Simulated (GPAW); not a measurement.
The system is PtS.

```
Pt S
1.0
     3.52876    0.00000    0.00000
    -1.76438    3.05600    0.00000
     0.00000    0.00000    3.44390
Pt S
1 1
Cartesian
  0.0000 0.0000 0.0000
  1.7644 1.0187 1.7219
```

The cell comes from a database or a generator and needn't be the stable form of this composition.

Base run:

```yaml
Program: GPAW 26.7.0
Functional: PBEsol
Potentials_or_basis: PAW data sets generated in the run's folder for this functional
Cutoff: 600 eV
Basis: pw
k_mesh: 6 × 6 × 6
Occupations: gaussian, width 0.05 eV
Spin: collinear spin, ferromagnetic start
Starting_moments: "[1.0, 0.0] μB"
Fixed_moment: 1 μB
Hubbard_terms: Pt d U = 6 eV
```

Its results: pressure -13.1 GPa; net moment 1.00 μB per cell.

Q: The run is repeated on the same cell with these changes: fixed moment from 1 μB to none; moments at the start from [1.0, 0.0] to [0.5, 0.0]. What comes out?

A: Pressure -17.7 GPa; net moment 0.00 μB per cell.

Caveats: the total moment is fixed, so each spin has its own Fermi level (some runs).

Of two timed runs behind this (PBEsol+U single point; inputs of 2 atoms), the shorter took 20 s of wall time and the longer 27 s, on one thread of AMD EPYC 9R45 (Zen 5). The hosts were shared with other jobs, which can slow a run.
